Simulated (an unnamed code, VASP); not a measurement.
## Mn: VASP beside the unnamed code

File INCAR:

```
SYSTEM = Mn
  PREC = Accurate
  ENCUT = 600
  EDIFF = 1E-7
  ISMEAR = 0
  SIGMA = 0.1
  LREAL = .False.
  LASPH = .True.
  NELM = 100
  ALGO = Normal
  ISIF = 3
  LWAVE = .False.
  LCHARG = .False.
  GGA = PS
  IBRION = 2
  NSW = 90
  EDIFFG = -0.04
```

KPOINTS

```
Automatic mesh
0
Gamma
  6 6 4
  0 0 0
```

The input POSCAR:

```
Mn
1.0
    3.6420357920      0.0000000000      0.0000000000
   -1.8210178960      3.1540955174      0.0000000000
    0.0000000000      0.0000000000      4.3424300873
Mn
4
Direct
    0.0000000000      0.0000000000      0.2500000000
    0.0000000000      0.0000000000      0.7500000000
    0.3333333333      0.6666666667      0.7500000000
    0.6666666667      0.3333333333      0.2500000000
```

Input for the unnamed code:

```yaml
crystal:
  lattice:
    - [3.642035792, 0.0, 0.0]
    - [-1.821017896, 3.1540955174, 0.0]
    - [0.0, 0.0, 4.3424300873]
  atoms:
    - { symbol: Mn, position: [0.0, 0.0, 0.25] }
    - { symbol: Mn, position: [0.0, 0.0, 0.75] }
    - { symbol: Mn, position: [0.3333333333, 0.6666666667, 0.75] }
    - { symbol: Mn, position: [0.6666666667, 0.3333333333, 0.25] }
basis:
  ecutwfc: 420
kpoints:
  mp_grid: { grid: [6, 6, 4] }
hamiltonian:
  xc: pbesol
scf:
  occupations: { method: gaussian, width: 0.1 }
  lower_state_search: "off"
output:
  forces: true
  stress: true
  eigenvalues: true
relax:
  adjacent_minimum: "off"
  f_tol: 0.04
  max_steps: 70
  cell: { stress_tol: 0.4 }
```

Alike in both runs: task relaxation of cell and atoms; functional PBEsol; k mesh 6 × 6 × 4; occupations gaussian, width 0.1 eV; no spin polarisation.

|  | VASP | unnamed code |
| --- | --- | --- |
| version | VASP 6.6.1 | unnamed code |
| potentials or method | VASP PAW PBE potentials, release 64 (Mn_pv) | scalar-relativistic, plane waves, PAW |
| plane-wave cutoff (eV) | 600 | 420 |
| valence electrons in the cell | 52 | 60 |

VASP gave:

* gap on the k mesh at the Fermi level, each at its own relaxed structure (eV): none
* relaxed volume (Å³/atom): 12.46
* relaxed cell length with the largest relative difference (Å): 3.677
* energy change over the relaxation (meV/atom): -6

Problem. Estimate the unnamed code's values.

Solution. gap on the k mesh at the Fermi level, each at its own relaxed structure (eV): none; relaxed volume (Å³/atom): 12.38; relaxed cell length with the largest relative difference (Å): 3.667; energy change over the relaxation (meV/atom): -5.

A gap of «none» marks a metal or a gap that the smearing closes. The two sets of potentials don't hold the same shells in valence.

Caveats: the k mesh is coarse (spacing up to 0.36 Å⁻¹), so the values aren't converged; the PAW data sets were made with another functional, which shifts forces and pressure a little (VASP); the run has no spin polarisation. Spin polarisation is off, so any magnetic state and its effect on volume and gap are missing.
